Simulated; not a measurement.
# How much does Al in Ru(0001), 2x2 scatter?, part 2 of 3

Aim: the resistance that Al in Ru(0001), 2x2 adds to the host.

unnamed code; plane-wave DFT, PBE, PAW files; ballistic transport by layer matching (Landauer), zero bias; PAW set soft_1 (the session's first sound run).

So far, resistivity per at.% scaled from this dense plane, with the factor 3/4 for isotropic scattering (µΩ cm): step 3 (resistance at ideal sites) 5.84.

## Step 4: Relaxing the neighbours

The neighbours of the defect are let go while the lead's layers stay on their sites, since a lead must repeat to 0.01 Å.

This step: plane-wave DFT, PBE, PAW files; relaxation with the lead's layers held; PAW set soft_1.

Contents of input.yaml:

```yaml
crystal:
  lattice:
    - [5.4116, 0.0, 0.0]
    - [-2.7058, 4.6865830751, 0.0]
    - [0.0, 0.0, 34.2552]
  atoms:
    - { symbol: Ru, position: [0.1666666667, 0.3333333333, 0.03125] }
    - { symbol: Ru, position: [0.1666666667, 0.8333333333, 0.03125] }
    - { symbol: Ru, position: [0.6666666667, 0.3333333333, 0.03125] }
    - { symbol: Ru, position: [0.6666666667, 0.8333333333, 0.03125] }
    - { symbol: Ru, position: [0.3333333333, 0.1666666667, 0.09375] }
    - { symbol: Ru, position: [0.3333333333, 0.6666666667, 0.09375] }
    - { symbol: Ru, position: [0.8333333333, 0.1666666667, 0.09375] }
    - { symbol: Ru, position: [0.8333333333, 0.6666666667, 0.09375] }
    - { symbol: Ru, position: [0.1666666667, 0.3333333333, 0.15625] }
    - { symbol: Ru, position: [0.1666666667, 0.8333333333, 0.15625] }
    - { symbol: Ru, position: [0.6666666667, 0.3333333333, 0.15625] }
    - { symbol: Ru, position: [0.6666666667, 0.8333333333, 0.15625] }
    - { symbol: Ru, position: [0.3333333333, 0.1666666667, 0.21875] }
    - { symbol: Ru, position: [0.3333333333, 0.6666666667, 0.21875] }
    - { symbol: Ru, position: [0.8333333333, 0.1666666667, 0.21875] }
    - { symbol: Ru, position: [0.8333333333, 0.6666666667, 0.21875] }
    - { symbol: Ru, position: [0.1666666667, 0.3333333333, 0.28125] }
    - { symbol: Ru, position: [0.1666666667, 0.8333333333, 0.28125] }
    - { symbol: Ru, position: [0.6666666667, 0.3333333333, 0.28125] }
    - { symbol: Ru, position: [0.6666666667, 0.8333333333, 0.28125] }
    - { symbol: Ru, position: [0.3333333333, 0.1666666667, 0.34375] }
    - { symbol: Ru, position: [0.3333333333, 0.6666666667, 0.34375] }
    - { symbol: Ru, position: [0.8333333333, 0.1666666667, 0.34375] }
    - { symbol: Ru, position: [0.8333333333, 0.6666666667, 0.34375] }
    - { symbol: Ru, position: [0.1666666667, 0.3333333333, 0.40625] }
    - { symbol: Ru, position: [0.1666666667, 0.8333333333, 0.40625] }
    - { symbol: Ru, position: [0.6666666667, 0.3333333333, 0.40625] }
    - { symbol: Ru, position: [0.6666666667, 0.8333333333, 0.40625] }
    - { symbol: Ru, position: [0.3333333333, 0.1666666667, 0.46875] }
    - { symbol: Ru, position: [0.3333333333, 0.6666666667, 0.46875] }
    - { symbol: Ru, position: [0.8333333333, 0.1666666667, 0.46875] }
    - { symbol: Ru, position: [0.8333333333, 0.6666666667, 0.46875] }
    - { symbol: Al, position: [0.1666666667, 0.3333333333, 0.53125] }
    - { symbol: Ru, position: [0.1666666667, 0.8333333333, 0.53125] }
    - { symbol: Ru, position: [0.6666666667, 0.3333333333, 0.53125] }
    - { symbol: Ru, position: [0.6666666667, 0.8333333333, 0.53125] }
    - { symbol: Ru, position: [0.3333333333, 0.1666666667, 0.59375] }
    - { symbol: Ru, position: [0.3333333333, 0.6666666667, 0.59375] }
    - { symbol: Ru, position: [0.8333333333, 0.1666666667, 0.59375] }
    - { symbol: Ru, position: [0.8333333333, 0.6666666667, 0.59375] }
    - { symbol: Ru, position: [0.1666666667, 0.3333333333, 0.65625] }
    - { symbol: Ru, position: [0.1666666667, 0.8333333333, 0.65625] }
    - { symbol: Ru, position: [0.6666666667, 0.3333333333, 0.65625] }
    - { symbol: Ru, position: [0.6666666667, 0.8333333333, 0.65625] }
    - { symbol: Ru, position: [0.3333333333, 0.1666666667, 0.71875] }
    - { symbol: Ru, position: [0.3333333333, 0.6666666667, 0.71875] }
    - { symbol: Ru, position: [0.8333333333, 0.1666666667, 0.71875] }
    - { symbol: Ru, position: [0.8333333333, 0.6666666667, 0.71875] }
    - { symbol: Ru, position: [0.1666666667, 0.3333333333, 0.78125] }
    - { symbol: Ru, position: [0.1666666667, 0.8333333333, 0.78125] }
    - { symbol: Ru, position: [0.6666666667, 0.3333333333, 0.78125] }
    - { symbol: Ru, position: [0.6666666667, 0.8333333333, 0.78125] }
    - { symbol: Ru, position: [0.3333333333, 0.1666666667, 0.84375] }
    - { symbol: Ru, position: [0.3333333333, 0.6666666667, 0.84375] }
    - { symbol: Ru, position: [0.8333333333, 0.1666666667, 0.84375] }
    - { symbol: Ru, position: [0.8333333333, 0.6666666667, 0.84375] }
    - { symbol: Ru, position: [0.1666666667, 0.3333333333, 0.90625] }
    - { symbol: Ru, position: [0.1666666667, 0.8333333333, 0.90625] }
    - { symbol: Ru, position: [0.6666666667, 0.3333333333, 0.90625] }
    - { symbol: Ru, position: [0.6666666667, 0.8333333333, 0.90625] }
    - { symbol: Ru, position: [0.3333333333, 0.1666666667, 0.96875] }
    - { symbol: Ru, position: [0.3333333333, 0.6666666667, 0.96875] }
    - { symbol: Ru, position: [0.8333333333, 0.1666666667, 0.96875] }
    - { symbol: Ru, position: [0.8333333333, 0.6666666667, 0.96875] }
kpoints:
  mp_grid: { grid: [5, 5, 1] }
hamiltonian:
  xc: pbe
  pseudopotentials: { kind: paw, paw: { folder: soft_1 } }
scf:
  occupations: { method: fermi_dirac, width: 0.1 }
relax:
  f_tol: 0.03
  max_steps: 40
  constraints:
    - { sites: [0, 1, 2, 3, 4, 5, 6, 7, 8, 9, 10, 11, 12, 13, 14, 15, 16, 17, 18, 19, 44, 45, 46, 47, 48, 49, 50, 51, 52, 53, 54, 55, 56, 57, 58, 59, 60, 61, 62, 63] }
```

On the command line:

```sh
> dft run input.yaml --threads 4 --pin off --max-ram 15360MiB --backend cpu --events-out ev --progress --plain --runs-dir out
```

Numbers of over 12 decimals in the logs are rounded to 6 here.

Log:

```text
Warning: crystal.symmetry: narrowed to the stabiliser of the relax constraints — unitary ops 12 → 6; lowered at sites 20, 21, 22, 23, 44, 45, 46, 47 (the operations that carried what is held of a site onto what its image site leaves free; the constrained walk keeps no symmetry that its constraints do not admit)
[...]
Crystal: 64 atoms, lattice volume = 868.777 Å³
Basis set: ecut = 420 eV, 16909 PW (Γ), exchange–correlation on 80×80×480 points (8 copies of the dense FFT grid, shifted against one another)
Bands: 607, of which v1, the nominal top of the filled ones, is band 506 counted from 1 (505 counted from 0)
Symmetry: 6 space group operations
k-points: 5 of 25 (time reversal used)
[...]
SCF iter   1: F=—  HF=-370964.702317 eV  |F-HF|=—  |Δ(HF+E_count)|=         —  Δρ=1.52e-1  dr2=8.14e3  ethr=3.10e-3  ⟨swp⟩=5.0  Hψ=9711  notcnv=0  defer=9
[...]
SCF iter   9: F=-370898.550785 eV  HF=-370898.550801 eV  |F-HF|=1.56e-5  |Δ(HF+E_count)|=   9.74e-7  Δρ=7.67e-6  dr2=1.58e-5  ethr=2.23e-9  ⟨swp⟩=3.0  Hψ=6825  notcnv=0
SCF 1 converged in 9 iterations: F = -370898.550785 eV  dr2 = 1.58e-5
[...]
relax step   1: F+E_penalty+E_count = -370898.55078518 eV  Δ(F+E_penalty+E_count) = +0.000e0 eV  max|allowed force component| = 5.517e-1 eV/Å  Δτ_max = 0.0000 Å  (9 SCF iters, dr2 threshold 2.25e-5 eV, accepted)
[...]
iter 1 solved again at ethr=3.89e-5 eV; its pass at ethr=3.10e-3 eV (dr2=3.93e-1 eV) is discarded
[...]
SCF iter   6: F=-370898.616048 eV  HF=-370898.616049 eV  |F-HF|=3.36e-7  |Δ(HF+E_count)|=   1.12e-6  Δρ=4.95e-6  dr2=4.40e-7  ethr=1.88e-9  ⟨swp⟩=3.0  Hψ=6699  notcnv=0
SCF 2 converged in 6 iterations: F = -370898.616048 eV  dr2 = 4.40e-7
[...]
relax step   2: F+E_penalty+E_count = -370898.61604845 eV  Δ(F+E_penalty+E_count) = -6.526e-2 eV  max|allowed force component| = 1.587e-1 eV/Å  Δτ_max = 0.0388 Å  (6 SCF iters, dr2 threshold 1.90e-5 eV, accepted)
SCF iter   1: F=—  HF=-370898.620468 eV  |F-HF|=—  |Δ(HF+E_count)|=         —  Δρ=7.52e-4  dr2=2.58e-2  ethr=2.28e-5  ⟨swp⟩=4.2  Hψ=6672  notcnv=0  defer=42
[...]
SCF iter   6: F=-370898.621269 eV  HF=-370898.621269 eV  |F-HF|=2.86e-8  |Δ(HF+E_count)|=   7.18e-8  Δρ=1.18e-6  dr2=3.43e-8  ethr=1.56e-10  ⟨swp⟩=3.0  Hψ=6813  notcnv=0
SCF 3 converged in 6 iterations: F = -370898.621269 eV  dr2 = 3.43e-8
relax step   3: F+E_penalty+E_count = -370898.62126856 eV  Δ(F+E_penalty+E_count) = -5.220e-3 eV  max|allowed force component| = 1.606e-2 eV/Å  Δτ_max = 0.0121 Å  (6 SCF iters, dr2 threshold 1.57e-6 eV, accepted)
[...]
SCF iter   7: F=-370898.621269 eV  HF=-370898.621269 eV  |F-HF|=1.16e-10  |Δ(HF+E_count)|=    0.00e0  Δρ=8.05e-9  dr2=9.11e-13  ethr=1.00e-12  ⟨swp⟩=1.0  Hψ=6044  notcnv=0
SCF 4 converged in 7 iterations: F = -370898.621269 eV  dr2 = 9.11e-13
relax step   4: F+E_penalty+E_count = -370898.62126859 eV  Δ(F+E_penalty+E_count) = -2.753e-8 eV  max|allowed force component| = 1.607e-2 eV/Å  Δτ_max = 0.0000 Å  (7 SCF iters, accepted)
SCF converged after 7 iterations
Free energy (F): -370898.621269 eV
[...]
Internal energy: -370896.566574 eV  (E = F + TS)
E sigma→0 (E₀):  -370897.593921 eV
Entropy (-TS):   -2.054695 eV (-32.105 meV/atom)
Fermi energy:    23.130278 eV
[...]
--- Forces (eV/Å), atoms counted from 1 ---
  atom   1  Ru     0.00000000     0.00000000     0.00256357
  atom   2  Ru     0.00514826     0.00297235    -0.00037871
  atom   3  Ru     0.00000000    -0.00594470    -0.00037871
  atom   4  Ru    -0.00514826     0.00297235    -0.00037871
  atom   5  Ru     0.00181785    -0.00104954    -0.00753763
  atom   6  Ru     0.00000000     0.00209908    -0.00753763
  atom   7  Ru    -0.00181785    -0.00104954    -0.00753763
  atom   8  Ru     0.00000000    -0.00000000     0.03096014
  atom   9  Ru     0.00000000     0.00000000     0.07645354
  atom  10  Ru    -0.00039179    -0.00022620    -0.01341660
  atom  11  Ru     0.00000000     0.00045240    -0.01341660
  atom  12  Ru     0.00039179    -0.00022620    -0.01341660
  atom  13  Ru     0.00786433    -0.00454047    -0.05634789
  atom  14  Ru    -0.00000000     0.00908095    -0.05634789
  atom  15  Ru    -0.00786433    -0.00454047    -0.05634789
  atom  16  Ru     0.00000000    -0.00000000     0.07410064
  atom  17  Ru     0.00000000     0.00000000     0.14687698
  atom  18  Ru    -0.02859290    -0.01650812    -0.09241993
  atom  19  Ru    -0.00000000     0.03301624    -0.09241993
  atom  20  Ru     0.02859290    -0.01650812    -0.09241993
  atom  21  Ru    -0.00114501     0.00066107    -0.00306319
  atom  22  Ru     0.00000000    -0.00132215    -0.00306319
  atom  23  Ru     0.00114501     0.00066107    -0.00306319
  atom  24  Ru     0.00000000    -0.00000000    -0.00300156
  atom  25  Ru     0.00000000     0.00000000    -0.00402033
  atom  26  Ru    -0.00207041    -0.00119535    -0.01041471
  atom  27  Ru    -0.00000000     0.00239070    -0.01041471
  atom  28  Ru     0.00207041    -0.00119535    -0.01041471
  atom  29  Ru     0.01241907    -0.00717015    -0.00056760
  atom  30  Ru     0.00000000     0.01434030    -0.00056760
  atom  31  Ru    -0.01241907    -0.00717015    -0.00056760
  atom  32  Ru     0.00000000    -0.00000000    -0.00225029
  atom  33  Al    -0.00000000     0.00000000     0.00192730
  atom  34  Ru     0.01314782     0.00759090    -0.00071305
  atom  35  Ru     0.00000000    -0.01518180    -0.00071305
  atom  36  Ru    -0.01314782     0.00759090    -0.00071305
  atom  37  Ru     0.01391799    -0.00803555    -0.00159995
  atom  38  Ru    -0.00000000     0.01607111    -0.00159995
  atom  39  Ru    -0.01391799    -0.00803555    -0.00159995
  atom  40  Ru     0.00000000    -0.00000000     0.00501176
[...]
atom  53  Ru     0.00895220    -0.00516855     0.04686290
  atom  54  Ru     0.00000000     0.01033711     0.04686290
  atom  55  Ru    -0.00895220    -0.00516855     0.04686290
  atom  56  Ru    -0.00000000    -0.00000000    -0.06359868
  atom  57  Ru    -0.00000000     0.00000000    -0.06595667
  atom  58  Ru    -0.00041325    -0.00023859     0.00796622
  atom  59  Ru     0.00000000     0.00047718     0.00796622
  atom  60  Ru     0.00041325    -0.00023859     0.00796622
  atom  61  Ru     0.00159967    -0.00092357     0.00480007
  atom  62  Ru     0.00000000     0.00184713     0.00480007
  atom  63  Ru    -0.00159967    -0.00092357     0.00480007
  atom  64  Ru     0.00000000    -0.00000000    -0.02185850
  max |Σ_I F_I| component: 4.38e-7 eV/Å
--- Relaxed structure (4 steps of the walk, 4 accepted, 0 SCFs on fresh bases) ---
  F+E_penalty+E_count = -370898.62126859 eV   max|allowed force component| = 1.607e-2 eV/Å
  atoms:
    - { symbol: Ru, position: [0.166667, 0.333333, 0.03125] }
    - { symbol: Ru, position: [0.166667, 0.833333, 0.03125] }
    - { symbol: Ru, position: [0.666667, 0.333333, 0.03125] }
    - { symbol: Ru, position: [0.666667, 0.833333, 0.03125] }
    - { symbol: Ru, position: [0.333333, 0.166667, 0.093750] }
    - { symbol: Ru, position: [0.333333, 0.666667, 0.093750] }
    - { symbol: Ru, position: [0.833333, 0.166667, 0.093750] }
    - { symbol: Ru, position: [0.833333, 0.666667, 0.093750] }
    - { symbol: Ru, position: [0.166667, 0.333333, 0.15625] }
    - { symbol: Ru, position: [0.166667, 0.833333, 0.15625] }
    - { symbol: Ru, position: [0.666667, 0.333333, 0.15625] }
    - { symbol: Ru, position: [0.666667, 0.833333, 0.15625] }
    - { symbol: Ru, position: [0.333333, 0.166667, 0.218750] }
    - { symbol: Ru, position: [0.333333, 0.666667, 0.218750] }
    - { symbol: Ru, position: [0.833333, 0.166667, 0.218750] }
    - { symbol: Ru, position: [0.833333, 0.666667, 0.218750] }
    - { symbol: Ru, position: [0.166667, 0.333333, 0.28125] }
    - { symbol: Ru, position: [0.166667, 0.833333, 0.28125] }
    - { symbol: Ru, position: [0.666667, 0.333333, 0.28125] }
    - { symbol: Ru, position: [0.666667, 0.833333, 0.28125] }
    - { symbol: Ru, position: [0.333005, 0.166995, 0.343502] }
    - { symbol: Ru, position: [0.333005, 0.666011, 0.343502] }
    - { symbol: Ru, position: [0.833989, 0.166995, 0.343502] }
    - { symbol: Ru, position: [0.833333, 0.666667, 0.344124] }
    - { symbol: Ru, position: [0.166667, 0.333333, 0.406536] }
    - { symbol: Ru, position: [0.165210, 0.832605, 0.405849] }
    - { symbol: Ru, position: [0.667395, 0.334790, 0.405849] }
    - { symbol: Ru, position: [0.667395, 0.832605, 0.405849] }
    - { symbol: Ru, position: [0.333513, 0.166487, 0.467824] }
    - { symbol: Ru, position: [0.333513, 0.667026, 0.467824] }
    - { symbol: Ru, position: [0.832974, 0.166487, 0.467824] }
    - { symbol: Ru, position: [0.833333, 0.666667, 0.469239] }
    - { symbol: Al, position: [0.166667, 0.333333, 0.531227] }
    - { symbol: Ru, position: [0.162710, 0.831355, 0.531214] }
    - { symbol: Ru, position: [0.668645, 0.337290, 0.531214] }
    - { symbol: Ru, position: [0.668645, 0.831355, 0.531214] }
    - { symbol: Ru, position: [0.333549, 0.166451, 0.594625] }
    - { symbol: Ru, position: [0.333549, 0.667098, 0.594625] }
    - { symbol: Ru, position: [0.832902, 0.166451, 0.594625] }
    - { symbol: Ru, position: [0.833333, 0.666667, 0.593205] }
    - { symbol: Ru, position: [0.166667, 0.333333, 0.655889] }
[...]
- { symbol: Ru, position: [0.333333, 0.166667, 0.84375] }
    - { symbol: Ru, position: [0.333333, 0.666667, 0.84375] }
    - { symbol: Ru, position: [0.833333, 0.166667, 0.84375] }
    - { symbol: Ru, position: [0.833333, 0.666667, 0.84375] }
    - { symbol: Ru, position: [0.166667, 0.333333, 0.906250] }
    - { symbol: Ru, position: [0.166667, 0.833333, 0.906250] }
    - { symbol: Ru, position: [0.666667, 0.333333, 0.906250] }
    - { symbol: Ru, position: [0.666667, 0.833333, 0.906250] }
    - { symbol: Ru, position: [0.333333, 0.166667, 0.96875] }
    - { symbol: Ru, position: [0.333333, 0.666667, 0.96875] }
    - { symbol: Ru, position: [0.833333, 0.166667, 0.96875] }
    - { symbol: Ru, position: [0.833333, 0.666667, 0.96875] }
```

Run time: 5.3 min. Hardware: 4 threads of Intel Xeon Platinum 8259CL at 2.50GHz (Skylake/Cascade Lake), shared host; peak memory 8.3 GiB.

Step by step:

```csv
step,energy less that of the first step (eV),largest force component (eV/Å)
1,0.0000,0.5517
2,-0.0653,0.1587
3,-0.0705,0.0161
4,-0.0705,0.0161
```

The atoms that moved most (Å):

| atom | dx | dy | dz | length |
| --- | --- | --- | --- | --- |
| Ru30 | 0.000 | 0.002 | -0.032 | 0.032 |
| Ru29 | 0.001 | -0.001 | -0.032 | 0.032 |
| Ru31 | -0.001 | -0.001 | -0.032 | 0.032 |
| Ru38 | 0.000 | 0.002 | 0.030 | 0.030 |
| Ru37 | 0.002 | -0.001 | 0.030 | 0.030 |
| Ru39 | -0.002 | -0.001 | 0.030 | 0.030 |
| Ru40 | 0.000 | 0.000 | -0.019 | 0.019 |
| Ru36 | 0.016 | -0.009 | -0.001 | 0.019 |

Numbers from this step:

```
free energy             : -370898.6213 eV
energy at zero smearing : -370897.5939 eV
```

The largest force component on a free atom ends at 0.016 eV/Å, under the tolerance of 0.03, after 4 steps.

(Continued in part 3 of 3.)

[Logs are printed without paths, hosts, clocks, repeated set-up lines and the standing remarks that a program may print on its own settings, such as how far it seeks lower states.]

[Hosts, paths, dates, database ids (printed as entryN), source tags and the programs' standing remarks are cut or masked in the printed files.]
